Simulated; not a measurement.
## Guessed and relaxed cells of Al5Cu3

The guess for Al5Cu3 was made by a generator: species swapped into a database cell of Ti3Al5 (Pmmm, No. 47), with Cu on the Ti sites. The dimensions are guesses.

start.cif

```cif
data_structure
_symmetry_space_group_name_H-M 'Pmmm'
_symmetry_Int_Tables_number 47
_cell_length_a 3.8523
_cell_length_b 3.9639
_cell_length_c 7.9824
_cell_angle_alpha 90.000
_cell_angle_beta 90.000
_cell_angle_gamma 90.000
_cell_volume 121.89
loop_
_atom_site_label
_atom_site_type_symbol
_atom_site_symmetry_multiplicity
_atom_site_Wyckoff_symbol
_atom_site_fract_x
_atom_site_fract_y
_atom_site_fract_z
_atom_site_occupancy
Al1 Al 1 c 0.00000 0.00000 0.50000 1
Al2 Al 1 a 0.00000 0.00000 0.00000 1
Al3 Al 1 f 0.50000 0.50000 0.00000 1
Al4 Al 2 s 0.50000 0.00000 0.74223 1
Cu1 Cu 2 r 0.00000 0.50000 0.76507 1
Cu2 Cu 1 h 0.50000 0.50000 0.50000 1
```

Level of theory: DFT PBE, scalar-relativistic, plane waves, PAW. Cutoff 420 eV, Gaussian smearing, Γ-centred meshes. Cell and atoms relax first on a coarse mesh, the cell is then made exact in the group found at 0.06 to 0.08 Å, and last on a converged mesh; the steps can't lower the symmetry of their start. No spin polarisation.

end.cif

```cif
data_structure
_symmetry_space_group_name_H-M 'Pmmm'
_symmetry_Int_Tables_number 47
_cell_length_a 3.7564
_cell_length_b 3.9155
_cell_length_c 7.8447
_cell_angle_alpha 90.000
_cell_angle_beta 90.000
_cell_angle_gamma 90.000
_cell_volume 115.38
loop_
_atom_site_label
_atom_site_type_symbol
_atom_site_symmetry_multiplicity
_atom_site_Wyckoff_symbol
_atom_site_fract_x
_atom_site_fract_y
_atom_site_fract_z
_atom_site_occupancy
Al1 Al 1 c 0.00000 0.00000 0.50000 1
Al2 Al 1 a 0.00000 0.00000 0.00000 1
Al3 Al 1 f 0.50000 0.50000 0.00000 1
Al4 Al 2 r 0.00000 0.50000 0.74044 1
Cu1 Cu 2 s 0.50000 0.00000 0.74618 1
Cu2 Cu 1 h 0.50000 0.50000 0.50000 1
```

The symmetry stays Pmmm (No. 47). The volume per atom shrinks by 5.3 %, from 15.2 to 14.4 Å³. The shortest distance goes from 2.69 Å (Al–Cu) to 2.66 Å (Al–Cu). The end is written in a standard setting, so origin, axes and order of atoms can differ from the start's.

```json
{
 "Volume per atom": "14.42 Å³",
 "Density": "4.69 g/cm³",
 "Energy over the elements": "−0.08 eV/atom",
 "Gap on the 8×8×4 mesh of the 8-atom cell": "0 eV (a metal)"
}
```

The zero of energy is the elements' standard structures at the same level; no fitted shifts are applied.

The last run used Gaussian smearing of 0.10 eV. A structure relaxed within its symmetry needn't be a true minimum. Another cell of the same search, in R-3m, lies 113 meV/atom lower, so this cell isn't the stable form at this level.

Timing: 3 of the runs behind this (PBE cell relaxation; inputs of 8 atoms) took 33 s to 4.4 min of wall time each, on one thread of Arm Neoverse V2. Launch command: `dft run input.yaml --threads 1 --pin off --max-ram 2560MiB --backend cpu --events-out ev --progress --plain --runs-dir out`. The hosts were shared with other jobs. The program was a development build.
